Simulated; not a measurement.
Calculated electric field gradients for CdSe at a changed volume

The cell is an entry of the Crystallography Open Database (COD), relaxed with PBE at fixed cell and then changed (volume scaled by 1.06, ions relaxed).

```cif
data_structure
_symmetry_space_group_name_H-M 'P 1'
_symmetry_Int_Tables_number 1
_cell_length_a 4.3833
_cell_length_b 4.3833
_cell_length_c 7.1475
_cell_angle_alpha 90.000
_cell_angle_beta 90.000
_cell_angle_gamma 120.000
_cell_volume 118.93
loop_
_atom_site_label
_atom_site_type_symbol
_atom_site_fract_x
_atom_site_fract_y
_atom_site_fract_z
_atom_site_occupancy
Cd1 Cd 0.33333 0.66667 0.00048 1
Cd2 Cd 0.66667 0.33333 0.50048 1
Se3 Se 0.33333 0.66667 0.37631 1
Se4 Se 0.66667 0.33333 0.87631 1
```

Atom numbers follow the list; atoms alike are taken as one site, whose name carries the number of the first.

Method: Kohn–Sham DFT, PBE, plane waves and PAW, scalar-relativistic, 420 eV cutoff, Γ-centred 12×12×6 k-points, Fermi–Dirac smearing 0.02 eV.

V_zz is the principal component of the electric field gradient with the largest magnitude, η = (V_xx − V_yy)/V_zz and C_Q = eQV_zz/h.

Question: What field gradients does the calculation give at each kind of site?

Answer: 

```json
{"site": "Cd", "atoms (order as listed)": "1, 2", "first shell": "4 Se at 2.68–2.69 Å", "V_xx, V_yy, V_zz (10²¹ V/m²)": "-0.079, -0.079, 0.16", "η": "0.00", "C_Q (MHz)": "–"}
{"site": "Se", "atoms (order as listed)": "3, 4", "first shell": "4 Cd at 2.68–2.69 Å", "V_xx, V_yy, V_zz (10²¹ V/m²)": "-0.052, -0.052, 0.10", "η": "0.00", "C_Q (MHz)": "–"}
```

An axis of threefold or higher order runs through Cd and Se, so V_zz lies along it and η is zero.

Cd, Se have no stable isotope with a ground-state quadrupole moment in the table, so no C_Q is given.

Without spin–orbit coupling (the program notes it for Cd) the gradients can shift by some per cent, and by up to a factor of two, as the program warns.

The run behind this (4 atoms in its input) needed 39 s of wall time on one thread of Intel Xeon Platinum 8375C (Ice Lake), with a peak memory of 0.69 GiB. Launch command: `dft run input.yaml --threads 1 --pin off --max-ram 3072MiB --backend cpu --events-out ev --progress --plain --runs-dir out`. The host was shared with other jobs. The program was a development build.
